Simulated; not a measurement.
`F[C](F)(F)[Ge]([Cl])([Cl])[Cl]` + H₂O → `[OH][Ge]([Cl])([Cl])[Cl]` + `FC(F)F` at 298.15 K and 1 bar (formal hydrolysis of a Ge–C bond).

Computed with an electronic-structure code on PBE0-D4/def2-TZVP structures; ΔE is electronic, products minus reactants. CBS: MP2 limit from def2 TZ/QZ plus the TZ coupled-cluster correction, frozen cores. This one scheme is used for every species. For Ge outer-core shells are correlated without core-valence functions, which leaves a few kJ/mol of doubt a bond. Scalar relativity is left out up to krypton. Each species was taken in one conformer, which may not be the lowest.

```json
{"species": "`F[C](F)(F)[Ge]([Cl])([Cl])[Cl]`", "CCSD(T)/CBS energy (Eh)": "-3792.99499", "H − E (kJ/mol)": "77.3", "S (J/(mol·K))": "425.4"}
{"species": "H₂O", "CCSD(T)/CBS energy (Eh)": "-76.37941", "H − E (kJ/mol)": "66.4", "S (J/(mol·K))": "188.7"}
{"species": "`[OH][Ge]([Cl])([Cl])[Cl]`", "CCSD(T)/CBS energy (Eh)": "-3531.37835", "H − E (kJ/mol)": "69.4", "S (J/(mol·K))": "371.9"}
{"species": "`FC(F)F`", "CCSD(T)/CBS energy (Eh)": "-338.02896", "H − E (kJ/mol)": "78.4", "S (J/(mol·K))": "259.5"}
```

H − E and S are ideal-gas, rigid-rotor, harmonic terms from PBE0-D4/def2-TZVP, for one conformer and one mirror image of each species. 1 Eh = 2625.50 kJ/mol, R = 8.31446 J/(mol·K).

By hand: ΔE, ΔH, ΔS and ΔG.

ΔE = (-3531.37835) + (-338.02896) − (-3792.99499) − (-76.37941) = -0.03291 Eh = -86.4 kJ/mol. Δ(H − E) = 69.4 + 78.4 − 77.3 − 66.4 = 4.1, so ΔH = -82.3 kJ/mol. ΔS = 371.9 + 259.5 − 425.4 − 188.7 = 17.3 J/(mol·K). ΔG = -82.3 − 298.15 × (17.3)/1000 = -87.5 kJ/mol.

By hand: the equilibrium constant, and the temperature at which ΔG would vanish if ΔH and ΔS stayed fixed.

log₁₀ K = −ΔG/(RT ln 10) = 15.3. ΔH and −TΔS have one sign here, so there is no such temperature.

ΔH outweighs TΔS. A doubt of 5 kJ/mol in ΔE shifts log₁₀ K by 0.9 here. Other conformers and mirror images would add mixing entropy, several J/(mol·K) or more a flexible species. Modes under 60 cm⁻¹, often nearly free rotors, make the harmonic entropy too high. These are equilibria of isolated gas molecules and say nothing of rates. Largest T1 diagnostic: 0.012 (customary marks: 0.02 for closed shells, 0.045 for open ones).

Wall-clock times of runs on species here (3 to 8 atoms): PBE0-D4/def2-TZVP relaxation (4 runs), 0.8 to 32 s each on 2 to 4 threads, plus one NVIDIA H100 GPU for one of the runs; PBE0-D4/def2-TZVP vibrational analysis (4 runs), 0.8 s to 2 min each on 2 to 4 threads, plus one NVIDIA H100 GPU for one of the runs. They ran on various AMD EPYC and Arm Neoverse processors (where recorded). Some hosts and some GPUs were shared, so the times are rough. The program was a development build.
